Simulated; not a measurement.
All numbers below come from DFT PBE, scalar-relativistic, plane waves, PAW. Settings: cutoff 420 eV, Γ-centred meshes spaced at most about 0.3 Å⁻¹, and about 0.25 Å⁻¹ or finer for metals (2π included), Gaussian smearing. No spin polarisation.

All energies are static (0 K, no zero-point motion).

Two forms of MgSnO4 were relaxed alike.

A.

```
CELL_PARAMETERS angstrom
3.38391 -3.41827 0.00000
3.38391 3.41827 0.00000
0.00000 0.00000 3.21494
ATOMIC_POSITIONS crystal
Mg 0.50000 0.50000 0.00000
Sn 0.00000 0.00000 0.50000
O 0.19848 0.80152 0.00000
O 0.80152 0.19848 0.00000
O 0.30202 0.30202 0.50000
O 0.69798 0.69798 0.50000
```

B.

```
CELL_PARAMETERS angstrom
3.62679 0.00000 0.00000
-1.81339 3.14089 0.00000
0.00000 0.00000 5.90150
ATOMIC_POSITIONS crystal
Mg 0.00000 0.00000 0.50000
Sn 0.00000 0.00000 0.00000
O 0.66667 0.33333 0.25699
O 0.33333 0.66667 0.74301
O 0.33333 0.66667 0.25699
O 0.66667 0.33333 0.74301
```

Question: Which would you expect to be lower, and how large is the difference?

Answer: A is lower, by 1.05 eV/atom. A has Mg and Sn ordered on rutile sites, space group Cmmm (No. 65), 12.4 Å³/atom and no gap on its mesh; B has space group P6/mmm (No. 191), 11.2 Å³/atom and no gap. Counting O atoms around Mg and Sn (those within 1.25 times the shortest such distance or 1.15 times the sum of covalent radii, 1.27 where that leaves under three; the shortest distance is added where it exceeds 1.18 times the sum of covalent radii), A has Mg 6, Sn 6 and B has Mg 12 from 2.5 Å, Sn 12 from 2.6 Å. The lower one is the more open, so pressure narrows the difference. Both come from invented guesses.

Cells relaxed within their symmetry can be saddle points.
